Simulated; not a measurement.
Molecular dynamics on a 1×1×1 supercell (4 atoms) of In2BiP (ordering on zincblende), relaxed with r2SCAN. Forces come from PBE: a Nosé-Hoover thermostat at fixed volume, 100 K, steps of 2 fs. Computed, non-magnetic; the trajectory is short and the cell small, so nothing here is a converged average. The structure comes from a prototype and may be hypothetical.

```yaml
crystal:
  lattice:
    - [2.2309312387, 1.2880287512, 7.3660170179]
    - [-2.2309312387, 1.2880287512, 7.3660170179]
    - [0.0, -2.5760575024, 7.3660170179]
  atoms:
    - { symbol: P, position: [-0.0010404307, -0.0010404307, -0.0010404307] }
    - { symbol: Bi, position: [0.5020062137, 0.5020062137, 0.5020062137] }
    - { symbol: In, position: [0.6341744385, 0.6341744385, 0.6341744385] }
    - { symbol: In, position: [0.1148597785, 0.1148597785, 0.1148597785] }
kpoints:
  mp_grid: { grid: [4, 4, 4] }
hamiltonian:
  xc: pbe
scf:
  occupations: { method: fermi_dirac, width: 0.02 }
md:
  ensemble: nvt_nose_hoover
  temperature: 100
  timestep: 2.0
  n_steps: 40
  initial_velocities: maxwell_boltzmann
  seed: 3656
```

Command: `dft run input.yaml --threads 4 --pin off --max-ram 3686MiB --backend cpu --events-out ev --progress --plain --runs-dir out`. It took 67 s on 4 threads of Arm Neoverse V2, with other jobs on the host, load about 1.0 per core; peak host memory 0.51 GiB.

```csv
step,t (fs),T (K),free energy F from step 0 (meV/atom),kinetic energy (meV/atom),largest force (eV/Å)
0,0,100,0.0,9.7,0.25
1,2,97,0.3,9.4,0.26
2,4,94,0.6,9.1,0.27
3,6,90,1.0,8.7,0.28
4,8,86,1.4,8.3,0.29
5,10,81,1.8,7.9,0.30
6,12,76,2.3,7.4,0.31
7,14,71,2.8,6.9,0.33
8,16,66,3.3,6.4,0.36
9,18,62,3.8,6.0,0.38
10,20,57,4.2,5.5,0.40
11,22,52,4.7,5.1,0.42
12,24,48,5.1,4.7,0.44
13,26,44,5.5,4.3,0.46
14,28,41,5.8,4.0,0.47
15,30,38,6.1,3.7,0.49
16,32,36,6.3,3.5,0.50
17,34,35,6.4,3.4,0.52
18,36,34,6.5,3.3,0.53
19,38,34,6.6,3.3,0.54
20,40,34,6.6,3.3,0.55
21,42,36,6.5,3.4,0.55
22,44,37,6.3,3.6,0.56
23,46,40,6.1,3.8,0.56
24,48,43,5.9,4.1,0.57
25,50,46,5.6,4.5,0.57
26,52,50,5.2,4.8,0.57
27,54,54,4.9,5.2,0.56
28,56,58,4.5,5.7,0.56
29,58,63,4.2,6.1,0.56
30,60,67,3.8,6.5,0.55
31,62,72,3.4,7.0,0.54
32,64,77,3.1,7.4,0.53
33,66,81,2.7,7.8,0.52
34,68,85,2.4,8.2,0.51
35,70,89,2.2,8.6,0.50
36,72,92,2.0,9.0,0.48
37,74,95,1.8,9.3,0.47
38,76,98,1.7,9.5,0.45
39,78,100,1.6,9.7,0.43
40,80,102,1.5,9.9,0.42
```

The temperature starts at 100 K, is lowest at step 19 (34 K, 38 fs) and ends at 102 K. The atoms start on their lattice sites with kinetic energy alone, so much of it first passes into potential energy. By the last step the atoms have moved 0.05 Å in the root mean square, the drift of the whole cell taken out, 0.07 Å at most.

Positions (Å) and forces (eV/Å) at step 40:
```
P    0.055  -0.017  -0.058    -0.138  -0.137   0.094
Bi  -0.020   0.037  11.083     0.061  -0.238   0.336
In   0.037  -0.048  14.062     0.111   0.159  -0.157
In  -0.014  -0.015   2.519    -0.034   0.216  -0.274
```
